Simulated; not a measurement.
## Kick test of a cell of BN

The structure comes from a generated guess, relaxed at this level; another structure or a mixture of phases may lie lower.

These are results of an electronic-structure code, DFT PBE, scalar-relativistic, plane waves, PAW, not measurements. Settings: cutoff 420 eV, Γ-centred mesh 6×6×6 on the computed 16-atom cell, Gaussian smearing of 0.02 eV; no spin polarisation.

The cell below (16 atoms, space group Pa-3 (No. 205)) is relaxed within its symmetry.

```xyz
16
Lattice="4.5530 0.0000 0.0000 0.0000 4.5530 0.0000 0.0000 0.0000 4.5530" Properties=species:S:1:pos:R:3 pbc="T T T"
B     3.8216    3.8216    3.8216
B     3.0080    0.7315    1.5450
B     1.5450    3.0080    0.7315
B     0.7315    1.5450    3.0080
B     1.5450    3.8216    3.0080
B     3.0080    1.5450    3.8216
B     3.8216    3.0080    1.5450
B     0.7315    0.7315    0.7315
N     2.9738    2.9738    2.9738
N     1.5792    1.5792    1.5792
N     0.6973    2.9738    3.8557
N     3.8557    0.6973    2.9738
N     2.9738    3.8557    0.6973
N     3.8557    1.5792    0.6973
N     0.6973    3.8557    1.5792
N     1.5792    0.6973    3.8557
```

For the test it was strained at random (σ = 1.5 % a component), the atoms were moved at random (σ = 0.05 Å), and all was relaxed again on a coarse 4×4×4 mesh (in the run’s order of axes) with 0.10 eV smearing, with no symmetry imposed.

Question: What happens?

Answer: It returns, within 1 meV/atom of the unmoved cell on that mesh and with the same symmetry when read at 0.1 Å. No instability shows in this cell; modes of other wave vectors, which need another repeat, aren't tested.

Wall times with 16 atoms in the input, where recorded: PBE single point, 1.3 s; PBE cell relaxation (2 runs), 6.2 to 46 s each. They ran on one thread of Intel Xeon Platinum 8559C (Emerald Rapids). Launch command: `dft run input.yaml --threads 1 --pin off --max-ram 2048MiB --backend cpu --events-out ev --progress --plain --runs-dir out`. The times give a sense of scale, and aren't a controlled comparison. The hosts were shared with other jobs. The program was a development build.
